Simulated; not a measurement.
This log comes from an electronic-structure code, run on Al₄Sb₃P, ordered on the zincblende lattice (P-43m) with 8 atoms a cell. It starts from the PBE minimum.

Structure:
```cif
data_structure
_symmetry_space_group_name_H-M 'P 1'
_symmetry_Int_Tables_number 1
_cell_length_a 6.0398
_cell_length_b 6.0398
_cell_length_c 6.0398
_cell_angle_alpha 90.000
_cell_angle_beta 90.000
_cell_angle_gamma 90.000
_cell_volume 220.33
loop_
_atom_site_label
_atom_site_type_symbol
_atom_site_fract_x
_atom_site_fract_y
_atom_site_fract_z
_atom_site_occupancy
P1 P 0.00000 0.00000 0.00000 1
Al1 Al 0.76465 0.76465 0.76465 1
Sb1 Sb 0.50000 0.50000 0.00000 1
Al2 Al 0.23535 0.23535 0.76465 1
Sb2 Sb 0.50000 0.00000 0.50000 1
Al3 Al 0.23535 0.76465 0.23535 1
Sb3 Sb 0.00000 0.50000 0.50000 1
Al4 Al 0.76465 0.23535 0.23535 1
```

Output, abridged:
```
Functional definition: r2SCAN
Crystal: 8 atoms, lattice volume = 220.328 Å³
Basis set: ecut = 500 eV, 5575 PW (Γ)
Bands: 39, of which v1, the nominal top of the filled ones, is band 31 counted from 1 (30 counted from 0)
Symmetry: 24 space group operations
Space group: P-43m (ITA 215)
k-points: 10 of 64 (time reversal used)
preconditioner: auto → Resta (q_TF=auto, 2.209 Å⁻¹)  ε∞=4.2  [insulator: Δε(μ)=1.143 eV  σ=0.020 eV  ℏωp=14.2 eV]
SCF 1 converged in 7 iterations: F = -22420.851274 eV  dr2 = 9.80e-9
relax step 1: F+E_penalty+E_count = -22420.85127363 eV  max|allowed force component| = 2.907e-2 eV/Å  Δτ_max = 0.0000 Å  P = -1.259 GPa  Ω = 220.328 Å³
SCF 2 converged in 6 iterations: F = -22420.854344 eV  dr2 = 1.22e-7
relax step 2: F+E_penalty+E_count = -22420.85434425 eV  max|allowed force component| = 1.183e-1 eV/Å  Δτ_max = 0.0181 Å  P = +0.999 GPa  Ω = 212.625 Å³
SCF 3 converged in 5 iterations: F = -22420.869849 eV  dr2 = 4.62e-7
relax step 3: F+E_penalty+E_count = -22420.86984870 eV  max|allowed force component| = 2.030e-2 eV/Å  Δτ_max = 0.0183 Å  P = +0.013 GPa  Ω = 215.690 Å³
SCF 4 converged in 4 iterations: F = -22420.870049 eV  dr2 = 2.42e-8
relax step 4: F+E_penalty+E_count = -22420.87004941 eV  max|allowed force component| = 1.445e-4 eV/Å  Δτ_max = 0.0029 Å  P = -0.001 GPa  Ω = 215.766 Å³
SCF 5 converged in 6 iterations: F = -22420.869827 eV  dr2 = 2.69e-11
relax step 5: F+E_penalty+E_count = -22420.86982725 eV  max|allowed force component| = 1.281e-4 eV/Å  Δτ_max = 0.0000 Å  P = -0.001 GPa  Ω = 215.766 Å³  (SCF on a basis re-selected at this cell)
Free energy (F): -22420.869827 eV
Fermi energy:    6.497769 eV
--- Per-component energies (eV) ---
  E_band       = -645.936049
  E_kinetic    = 780.652397
  E_local      = -6117.239774
  E_nonlocal   = 1165.790794
  E_hartree    = 2772.243210
  E_xc         = -585.287880
  E_vxc        = -494.135284
  E_paw        = -16280.306273
  E_vpaw       = -1553.584576
  E_vtau       = 28.094322
  E_ewald      = -4157.909133
  E_core_change = 1.186837
--- Stress (GPa, compression-positive) ---
       -0.000868       0.000000       0.000000
        0.000000      -0.000868       0.000000
        0.000000       0.000000      -0.000868
  P = ⅓ Tr σ = -0.0009 GPa (-0.009 kbar)
--- Relaxed structure (4 steps of the walk, 4 accepted, 1 SCFs on fresh bases) ---
  F+E_penalty+E_count = -22420.86982725 eV   max|allowed force component| = 1.281e-4 eV/Å
  cell:  # Å, volume = 215.7658 Å³
    - [5.997830, 0.000000, 0.000000]
    - [0.000000, 5.997830, 0.000000]
    - [0.000000, 0.000000, 5.997830]
  atoms:
    - { symbol: P, position: [0.000000, 0.000000, 0.000000] }
    - { symbol: Al, position: [0.764391, 0.764391, 0.764391] }
    - { symbol: Sb, position: [0.500000, 0.500000, 0.000000] }
    - { symbol: Al, position: [0.235609, 0.235609, 0.764391] }
    - { symbol: Sb, position: [0.500000, 0.000000, 0.500000] }
    - { symbol: Al, position: [0.235609, 0.764391, 0.235609] }
    - { symbol: Sb, position: [0.000000, 0.500000, 0.500000] }
    - { symbol: Al, position: [0.764391, 0.235609, 0.235609] }
```

**Question.** Reconstruct the input.

**Answer.**
```yaml
crystal:
  # lattice and atoms as above
kpoints:
  mp_grid: { grid: [4, 4, 4] }
hamiltonian:
  xc: r2scan
scf:
  occupations: { method: fermi_dirac, width: 0.02 }
relax:
  f_tol: 0.005
  cell: {}
```
The term E_vtau belongs to a meta-GGA, which reads the kinetic-energy density. The relax steps with a changing cell volume need the relax block with cell. Not every key shows in the log; this is the file that was used.

Run as `dft run input.yaml --threads 2 --pin off --max-ram 20275MiB --backend cpu --events-out ev --progress --plain --runs-dir out`.

**Question.** It ran on 2 threads of AMD EPYC 7R13 Processor (Zen 3) (shared host), load about 1.5 per core. About how long did it take, and what peak of host memory did it reach?

**Answer.** About 22 s, with a peak of 1 GiB.

The structure was generated, not taken from experiment, and needn't be the ground state; spin polarisation is off.
